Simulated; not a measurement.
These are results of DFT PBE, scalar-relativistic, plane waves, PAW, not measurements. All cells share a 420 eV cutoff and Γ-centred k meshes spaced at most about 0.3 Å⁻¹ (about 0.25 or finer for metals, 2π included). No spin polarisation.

These are static total energies at zero pressure.

Problem. Which of these relaxed structures of Si4GePt is the lowest in energy?
A.

Space group P6/mmm (No. 191). a = 4.312 Å, b = 4.312 Å, c = 6.053 Å, α = 90.00°, β = 90.00°, γ = 120.00°
| atom | site | symmetry | x | y | z |
| --- | --- | --- | --- | --- | --- |
| Si | 4h | 3m. | 0.3333 | 0.6667 | 0.2847 |
| Ge | 1a | 6/mmm | 0.0000 | 0.0000 | 0.0000 |
| Pt | 1b | 6/mmm | 0.0000 | 0.0000 | 0.5000 |

B.

Space group P-6m2 (No. 187). a = 3.605 Å, b = 3.605 Å, c = 8.887 Å, α = 90.00°, β = 90.00°, γ = 120.00°
| atom | site | symmetry | x | y | z |
| --- | --- | --- | --- | --- | --- |
| Si | 2h | 3m. | 0.3333 | 0.6667 | 0.6692 |
| Si | 2g | 3m. | 0.0000 | 0.0000 | 0.8419 |
| Ge | 1f | -6m2 | 0.6667 | 0.3333 | 0.5000 |
| Pt | 1e | -6m2 | 0.6667 | 0.3333 | 0.0000 |

Solution. B. The other, A, lies 229 meV/atom higher. A holds Si–Si nets (shortest 2.49 Å); in B the shortest Si–Si distance is 2.59 Å, near bonding range too. Both come from invented guesses. Even the lowest of the cells shown lies +0.10 eV/atom against the elements.

These runs have no spin–orbit coupling, which can matter for Pt. Cells relaxed within their symmetry can be saddle points. Some structure types and database cells were kept out of the candidates from the start, so a known form may be missing.
